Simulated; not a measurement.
A crystal relaxed with r2SCAN in a PAW code has space group Pm-3m (No. 221) and a = 5.045 Å.

| atom | site | x | y | z |
| --- | --- | --- | --- | --- |
| Ge | 1a | 0.0000 | 0.0000 | 0.0000 |
| Xx | 1b | 0.5000 | 0.5000 | 0.5000 |
| Sr | 3c | 0.5000 | 0.5000 | 0.0000 |

The r2SCAN gap is direct at Γ: 0.11 eV. With HSE06 the gap is 0.27 eV and direct, at Γ. Meshes: r2SCAN 6×6×6, HSE06 4×4×4.

Task: Which element is Xx?
A. S
B. Te
C. O
D. Se

Result: C. Xx is O: Sr3GeO built on the antiperovskite prototype. Ge is surrounded by 12 Sr at 3.57 Å; O is surrounded by 6 Sr at 2.52 Å; Sr is surrounded by 2 O at 2.52 Å and 4 Ge at 3.57 Å.

Values at 0 K without nuclear motion; spin polarisation is off, and the phase may be a hypothetical one.

Spin-orbit coupling is left out.

Gaps or overlaps of about a tenth of an eV are at the limit of these meshes: between the points read a gap can be smaller or closed.

The meshes of the hybrids are coarse, so their gaps aren't converged to the digits shown.

Timing: 6 timed runs behind this (inputs of 5 atoms) needed 2 to 24 s of wall time each (median 7.6 s), on 2 threads of AMD EPYC 7R13 (Zen 3), plus one NVIDIA H100 GPU for one of the runs. The hosts were shared with other jobs. The program was a development build.
